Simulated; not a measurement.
# Te2Pd: the cost of one run

Program: an electronic-structure code. Level of theory: reference: DFT, HSE06, plane waves, PAW. These are calculated values, not measurements.

4 further runs of the same task are left out: 1 for a known fault of the program, 3 that didn't finish.

**1. The structure to begin with**

The structure is trigonal, space group P-3m1 (No. 164). The conventional cell has a = 4.054 Å, b = 4.054 Å, c = 5.183 Å, α = 90.00°, β = 90.00°, γ = 120.00°. Pd (site symmetry -3m) has 6 Te at 2.71 Å as nearest neighbours. Around Te (site symmetry 3m) lie 3 Pd at 2.71 Å.

Structure file:

```cif
data_structure
_symmetry_space_group_name_H-M 'P 1'
_symmetry_Int_Tables_number 1
_cell_length_a 4.0536
_cell_length_b 4.0536
_cell_length_c 5.1831
_cell_angle_alpha 90.000
_cell_angle_beta 90.000
_cell_angle_gamma 120.000
_cell_volume 73.76
loop_
_atom_site_label
_atom_site_type_symbol
_atom_site_fract_x
_atom_site_fract_y
_atom_site_fract_z
_atom_site_occupancy
Pd1 Pd 0.00000 0.00000 0.00000 1
Te1 Te 0.33333 0.66667 0.26316 1
Te2 Te 0.66667 0.33333 0.73684 1
```

**2. Baseline**

input.yaml

```yaml
crystal:
  lattice:
    - [4.0536363196, 0.0, 0.0]
    - [-2.0268181598, 3.5105520305, 0.0]
    - [0.0, 0.0, 5.1831112959]
  atoms:
    - { symbol: Pd, position: [0.0, 0.0, 0.0] }
    - { symbol: Te, position: [0.3333333333, 0.6666666667, 0.2631560417] }
    - { symbol: Te, position: [0.6666666667, 0.3333333333, 0.7368439583] }
kpoints:
  mp_grid: { grid: [6, 6, 2] }
hamiltonian:
  xc: hse06
scf:
  occupations: { method: fermi_dirac, width: 0.02 }
  n_extra_bands: 4
output:
  forces: true
  stress: true
  eigenvalues: true
```

On the command line:

```bash
$ dft run input.yaml --threads 4 --pin off --max-ram 3686MiB --backend cpu --events-out ev --progress --plain --runs-dir out
```

What time and memory should one allow on 4 threads of an x86-64 CPU, shared host?

About 74 s, with a peak of 1.4 GiB.
